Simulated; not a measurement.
**ScC: from a trial structure to a relaxed crystal**

These are results of DFT PBE, scalar-relativistic, plane waves, PAW, not measurements. Cutoff 420 eV, Γ-centred k mesh, Gaussian smearing, no spin polarisation in the final step.

The start puts ScC on the sites of a reported SnS cell (Cmcm, No. 63), with Sc in place of Sn, C in place of S, at a guessed volume.

```
CELL_PARAMETERS angstrom
1.72438 -4.77239 0.00000
1.72438 4.77239 0.00000
0.00000 0.00000 3.47287
ATOMIC_POSITIONS crystal
Sc 0.88000 0.12000 0.25000
Sc 0.12000 0.88000 0.75000
C 0.65100 0.34900 0.25000
C 0.34900 0.65100 0.75000
```

Cell and atoms relax at zero pressure; the relaxation can't lower the symmetry of the start. After a coarse first stage the cell is made exact in the group found at 0.06 Å.

The zero of energy is the elements' standard structures at the same level; no fitted shifts are applied.

Q: What does it relax into?

A: It keeps Cmcm (No. 63). The result has the CrB (Sc on Cr sites) structure. Conventional cell: a = 3.273 Å, b = 8.828 Å, c = 3.314 Å. Sc has 5 C at 2.35–2.38 Å and 2 C at 2.61 Å (next Sc at 2.86 Å); around C lie 5 Sc at 2.35–2.38 Å, 2 C at 2.40 Å and 2 Sc at 2.61 Å.

```cif
data_structure
_symmetry_space_group_name_H-M 'Cmcm'
_symmetry_Int_Tables_number 63
_cell_length_a 3.2727
_cell_length_b 8.8275
_cell_length_c 3.3142
_cell_angle_alpha 90.000
_cell_angle_beta 90.000
_cell_angle_gamma 90.000
_cell_volume 95.75
loop_
_atom_site_label
_atom_site_type_symbol
_atom_site_symmetry_multiplicity
_atom_site_Wyckoff_symbol
_atom_site_fract_x
_atom_site_fract_y
_atom_site_fract_z
_atom_site_occupancy
Sc1 Sc 4 c 0.50000 0.63217 0.25000 1
C1 C 4 c 0.50000 0.90131 0.25000 1
```

Q: What are its volume, energy, density and gap?

A: The volume per atom is 11.97 Å³, the density is 3.95 g/cm³ and the energy over the elements is -0.03 eV/atom. The gap on the 16×16×14 mesh is 0 eV (a metal).

The final run used a 16×16×14 mesh on its 4-atom cell and 0.10 eV smearing. For metals, differences of a few meV/atom aren't resolved. A structure relaxed within its symmetry needn't be a true minimum. The steps took roughly 4 core-minutes in all.